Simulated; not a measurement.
input.yaml

```yaml
crystal:
  lattice:
    - [-4.0784415375, 4.0409700272, 1.6525675099]
    - [4.0409700272, -4.0784415375, 1.6525675099]
    - [2.2369350959, 2.2369350959, -1.7211966497]
  atoms:
    - { symbol: Tl, position: [0.9987959184, 0.0012040816, 0.0] }
    - { symbol: Tl, position: [0.7512040816, 0.2487959184, 0.5] }
hamiltonian:
  xc: pbesol
  pseudopotentials:
    kind: paw
    paw:
      Tl: "pseudopotentials/Tl.paw"
basis:
  ecutwfc: 420
  fft_grid_basis: typed
kpoints:
  mp_grid: { grid: [13, 13, 11], shift: [0, 0, 0] }
magnetization:
  spin_polarized: false
scf:
  occupations: { method: fermi_dirac, width: 0.1 }
  lower_state_search: "off"
output:
  stress: true
```

Output

```
Warning: the record states the generating functional pbe (its physics header spells it `PBE`), which answers neither for hamiltonian.xc's functional nor for the pbesol family's — results may be inconsistent (PPs are generated against a specific XC)
Engine: dft, aarch64-unknown-linux-gnu
Pseudopotentials: kind: paw
Pseudopotential: Tl, paw, valence charge 13, recommended cutoff 420 eV (normal) 
Functional definition: PBEsol
  exchange = pbesol_x
  correlation = pbesol_c
Crystal: 2 atoms, lattice volume = 59.506 Å³
Basis set: ecut = 420 eV, 1149 PW (Γ)
Bands: 17, of which v1, the nominal top of the filled ones, is band 13 counted from 1 (12 counted from 0)
Symmetry: 4 space group operations
Space group: C2/c (ITA 15), of the structure as read, at distance tolerance 3.9e-5 Å
k-points: 504 of 1859
Non-local potential: Tl, projectors of the file, l = 0: 2, l = 1: 2, l = 2: 2, l = 3: 1
PAW form: soft (Blöchl's): semilocal exchange-correlation on the pseudo side does not see the compensation charge
PAW frozen core: Tl, regenerated for the run's functional, and the local potential with it (the file was generated under x = pbe(κ = 0.804, μ = 0.2195149727645171), c = pbe(β = 0.06672455060314922))
PAW one-centre angular grid: Tl, 590 points (default); XC on 64 Gauss nodes
Initial density: superposition of atomic densities (neutral atoms: chi_scale 0, normalization atom), corrected by the library's trained network
Initial wavefunctions: pseudopotential atomic-orbital guess
Functional: x = pbesol(κ = 0.804, μ = 0.12345679012345678), c = pbesol(β = 0.046)
SCF iter   1: F=—  HF=-22591.313451 eV  |F-HF|=—  |Δ(HF+E_count)|=         —  Δρ=2.77e-3  dr2=5.45e-3  ethr=1.77e-3  ⟨swp⟩=5.8  Hψ=41798  notcnv=0
SCF iter   2: F=—  HF=-22591.309736 eV  |F-HF|=—  |Δ(HF+E_count)|=   3.72e-3  Δρ=1.10e-3  dr2=1.00e-3  ethr=2.10e-5  ⟨swp⟩=2.5  Hψ=19169  notcnv=0
SCF iter   3: F=—  HF=-22591.309380 eV  |F-HF|=—  |Δ(HF+E_count)|=   3.56e-4  Δρ=3.21e-4  dr2=7.02e-5  ethr=3.85e-6  ⟨swp⟩=2.0  Hψ=13660  notcnv=0
SCF iter   4: F=—  HF=-22591.309371 eV  |F-HF|=—  |Δ(HF+E_count)|=   9.85e-6  Δρ=8.34e-5  dr2=2.72e-6  ethr=2.70e-7  ⟨swp⟩=2.2  Hψ=14761  notcnv=0
SCF iter   5: F=—  HF=-22591.309370 eV  |F-HF|=—  |Δ(HF+E_count)|=   1.81e-7  Δρ=1.97e-5  dr2=1.97e-7  ethr=1.05e-8  ⟨swp⟩=2.0  Hψ=15145  notcnv=0
SCF iter   6: F=-22591.309370 eV  HF=-22591.309370 eV  |F-HF|=1.24e-8  |Δ(HF+E_count)|=   3.59e-8  Δρ=4.87e-6  dr2=1.89e-8  ethr=3.85e-10  ⟨swp⟩=4.0  Hψ=24710  notcnv=0
SCF 1 converged in 6 iterations: F = -22591.309370 eV  dr2 = 1.89e-8
SCF converged after 6 iterations
Free energy (F): -22591.309370 eV
Harris-Foulkes:  -22591.309370 eV  (|F-HF|=1.24e-8)
Internal energy: -22591.269917 eV  (E = F + TS)
E sigma→0 (E₀):  -22591.289643 eV
Entropy (-TS):   -0.039454 eV (-19.727 meV/atom)
Fermi energy:    9.642078 eV
--- Per-component energies (eV) ---
  E_band       = -1.452885
  E_kinetic    = 666.630993
  E_local      = -1802.229239  (includes V_loc(G=0)·N_el)
  E_nonlocal   = 638.249442
  E_hartree    = 663.599742
  E_xc         = -457.278241
  E_vxc        = -284.040023  (∫ρ·V_xc dr)
  E_paw        = -20034.943388  (= ΣΔE_a)
  E_vpaw       = -547.267997  (= ΣTr[D̂ρ^β])
  E_aug_tail   = 0.000068  (compensation charges beyond the density's cutoff)
  E_ewald      = -2265.375824
  E_core_change = 0.076530  (= ΣΔE_core)
  E_smearing   = -0.039454  (= −TS)
  E_closure    = -0.000000  (closes the sum)
  Σ components = -22591.309370   (vs F -22591.309370, Δ=0.00e0)
--- Stress (GPa, compression-positive) ---
       -1.390749      -0.101114       0.046458
       -0.101114      -1.390749       0.046458
        0.046458       0.046458      -0.893289
  P = ⅓ Tr σ = -1.2249 GPa (-12.249 kbar)
```

Cost: the PBEsol equation of state behind this (2 atoms in its input) took 12 s of wall time on 2 threads of Arm Neoverse V1. The host was shared with other jobs. The program was a development build.
